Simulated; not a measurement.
# Which arrangement of a defect in rocksalt YN is lowest?

Calculated with an electronic-structure code (density functional theory, PAW, plane waves); no spin–orbit coupling unless a column names it. Supercell N32Y32H, charge +1, a = 9.713 Å, b = 9.713 Å, c = 9.713 Å, α = 90.00°, β = 90.00°, γ = 90.00°, the single k point (¼, ¼, ¼) without its symmetry partners. All starts hold the same atoms, so total energies compare directly. Each was relaxed with PBEsol in a fixed cell; other functionals are single points on PBEsol atoms.

Starts (places in fractions of the cell):
- start 1: H started in the widest void at (0.375, 0.375, 0.375)
- start 2: H started midway between two neighbours at (0.375, 0.500, 0.500)

Problem. Which start is likely to end lowest, and by about how much?

Solution. All starts ended in one structure, by their energies and neighbours.

```csv
start,PBEsol energy above the lowest (eV),HSE06 energy above the lowest (eV),"moment (μB; PBEsol, HSE06)",nearest atoms at the end (Å)
start 1,0.01,0.01,0 (no spin),"N 1.04, Y 2.15, Y 2.15, Y 2.15"
start 2,0.00,0.00,0 (no spin),"N 1.04, Y 2.15, Y 2.15, Y 2.15"
```

PBEsol nearly closes this host's gap, so charges may not sit on the defect.

Nearest atoms count from the first placed atom, else from the first vacant site. Each end is a point of small forces, not tested as a minimum, and a lower structure may exist that no start reached.

Cost: 5 timed runs behind this (inputs of 65 atoms) needed 4.5 s to 6.3 min of wall time each (median 17 s), on 7 to 8 threads of Arm Neoverse V2, plus one NVIDIA GB200 GPU for 3 of the runs. The machines were shared, and the program was a development build.
